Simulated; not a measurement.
# Calculated quadrupolar parameters for WO3 at a changed volume

The cell is a structure deposited in the COD, relaxed with PBE at fixed cell and then changed (volume scaled by 1.06, ions relaxed).

Space group P4/nmm:1 (No. 129); a = 5.6670, c = 3.8185 Å.

```
site  Wyckoff  site symmetry       x       y       z
   W       2c            4mm  0.5000  0.0000  0.9757
  O3       2c            4mm  0.5000  0.0000  0.5014
  O5       4d          ..2/m  0.2500  0.7500  0.0000
```

One atom of each set is listed.

Method: Kohn–Sham DFT, PBE, plane waves and PAW, scalar-relativistic, 420 eV cutoff, Γ-centred 6×6×8 k-points, Fermi–Dirac smearing 0.02 eV.

V_zz is the principal component of the electric field gradient with the largest magnitude, η = (V_xx − V_yy)/V_zz and C_Q = eQV_zz/h. ν_Q = 3|C_Q|/[2I(2I − 1)].

17O: I = 5/2, Q = -25.58 mb. Nuclear quadrupole moments: year-2017 set (Pyykkö).

```
site  atoms                     first shell  C_Q (MHz)     η  ν_Q (MHz)
  O3      2  2 W at 1.81–2.01 Å, angle 180°      -1.29  0.00      0.193
  O5      4       2 W at 2.01 Å, angle 180°      -3.57  0.30      0.536
```

An axis of threefold or higher order runs through O3, so V_zz lies along it and η is zero. At O5 V_zz points along the line of its two bonds (within 6°).

W has no stable isotope with a ground-state quadrupole moment in the table, so these sites are left out.

Without spin–orbit coupling the gradients at and beside W can be off by some per cent, at some sites by more. With a gap of 0.4 eV on this mesh, the gradients can still move by some per cent as the k-mesh gets denser. At this changed cell the PBE pressure is -15 GPa. The database positions were far from equilibrium, so the relaxed structure may not be the compound's real one.

Run time: the run behind this (8 atoms in its input) took 38 s of wall time on one thread of Intel Xeon 6975P-C (Granite Rapids), with a peak memory of 0.59 GiB. Launch command: `dft run input.yaml --threads 1 --pin off --max-ram 3072MiB --backend cpu --events-out ev --progress --plain --runs-dir out`. The host was shared with other jobs. The program was a development build.
